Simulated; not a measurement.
Method: DFT PBE, scalar-relativistic, plane waves, PAW, and for the lanthanide a 4f-in-core norm-conserving potential. Settings: cutoff 690 eV, Γ-centred meshes spaced at most about 0.3 Å⁻¹, and about 0.25 Å⁻¹ or finer for metals (2π included), Gaussian smearing. No spin polarisation.

Each guess is relaxed in cell and atoms at zero pressure, on a coarse mesh first where it starts far from rest and then on a converged one. The steps can't lower the symmetry of the start, but it can rise. Energies are static (0 K, no zero-point motion).

Two unrelaxed guesses for Sm₂I:

A.

```
CELL_PARAMETERS angstrom
1.98807 1.14781 6.48278
-1.98807 1.14781 6.48278
0.00000 -2.29562 6.48278
ATOMIC_POSITIONS crystal
Sm 0.25000 0.25000 0.25000
Sm 0.75000 0.75000 0.75000
I 0.00000 0.00000 0.00000
```

B.

```
CELL_PARAMETERS angstrom
0.00000 3.72314 3.72314
3.72314 0.00000 3.72314
3.72314 3.72314 0.00000
ATOMIC_POSITIONS crystal
Sm 0.25000 0.25000 0.25000
Sm 0.75000 0.75000 0.75000
I 0.00000 0.00000 0.00000
```

Task: Where do they end, and which end is lower?

Result: A ends lower, by 0.42 eV/atom. A: R-3m at 29.6 Å³/atom → R-3m (anti-cadmium chloride type) at 33.3 Å³/atom; B: Fm-3m at 34.4 Å³/atom → Fm-3m (anti-fluorite type) at 33.0 Å³/atom. Counting I atoms around Sm (those within 1.25 times the shortest such distance or 1.15 times the sum of covalent radii, 1.27 where that leaves under three), the end of A has Sm 3 and the end of B has Sm 4. End of A. Conventional cell: a = 3.837 Å, c = 23.511 Å. Sm has 3 I at 3.36 Å, 3 Sm at 3.56 Å and 6 Sm at 3.84 Å; I is surrounded by 6 Sm at 3.36 Å and 6 I at 3.84 Å. End of B. Conventional cell: a = 7.345 Å. Around Sm lie 4 I at 3.18 Å and 6 Sm at 3.67 Å; I has 8 Sm at 3.18 Å.

Ends held by symmetry can be saddle points. Neither end is the lowest form computed: that has the anti-cadmium iodide type, space group P-3m1 (No. 164) and lies 6 meV/atom below the better end. Spin–orbit coupling, which can matter for I, is left out. In R-3m, Fm-3m an odd number of valence electrons (the lanthanide is held trivalent, its 4f shell in the core) allows no gap without spin; another valence of the lanthanide, a larger cell or a magnetic state could open one. Some structure types and database cells were kept out of the candidates from the start, so a known form may be missing.

The lanthanide is trivalent by construction, without f bands, f moments or other valences.
